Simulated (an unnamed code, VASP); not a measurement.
**One calculation of MoS2, two programs**

```
S Mo
1.0
     3.14900    0.00000    0.00000
    -1.57450    2.72711    0.00000
     0.00000    0.00000   24.52000
S Mo
2 1
Direct
  0.66667 0.33333 0.31568
  0.66667 0.33333 0.44210
  0.33333 0.66667 0.37902
```

Alike in both runs: task single point; functional PBEsol; k mesh 12 × 12 × 1; occupations gaussian, width 0.04 eV; non-collinear spin, spin-orbit coupling.

|  | VASP | unnamed code |
| --- | --- | --- |
| version | VASP 6.6.1 | unnamed code |
| potentials or method | VASP PAW PBE potentials, release 64 (S, Mo_sv) | plane waves, PAW |
| plane-wave cutoff (eV) | 520 | 420 |
| valence electrons in the cell | 26 | 26 |

VASP gave:

| Item | Value |
| --- | --- |
| gap on the k mesh at the Fermi level (eV) | 1.69 |
| least direct gap on the mesh (eV) | 1.69 |
| rms of the force components (eV/Å) | 0.068 |
| net moment per atom (μB) | 0.00 |

Problem. What did the unnamed code give for the same quantities?

Solution. gap on the k mesh at the Fermi level (eV): 1.69; least direct gap on the mesh (eV): 1.69; rms of the force components (eV/Å): 0.067; net moment per atom (μB): 0.00.

With one functional, cell and mesh, what is left measures potentials, basis and numerics.

Caveats: the PAW data sets were made with another functional, which shifts forces and pressure a little (VASP).

Cost of the runs:

- unnamed code: 33 s of wall time on 2 threads of an Arm Neoverse V2, started by `dft run input.yaml --threads 2 --pin off --max-ram 5120MiB --backend cpu --events-out ev --progress --plain --runs-dir out`.

Each time is that of a single run on a host shared with other jobs, which can slow it. A time includes anything else that the run computed. The unnamed code was a development build.
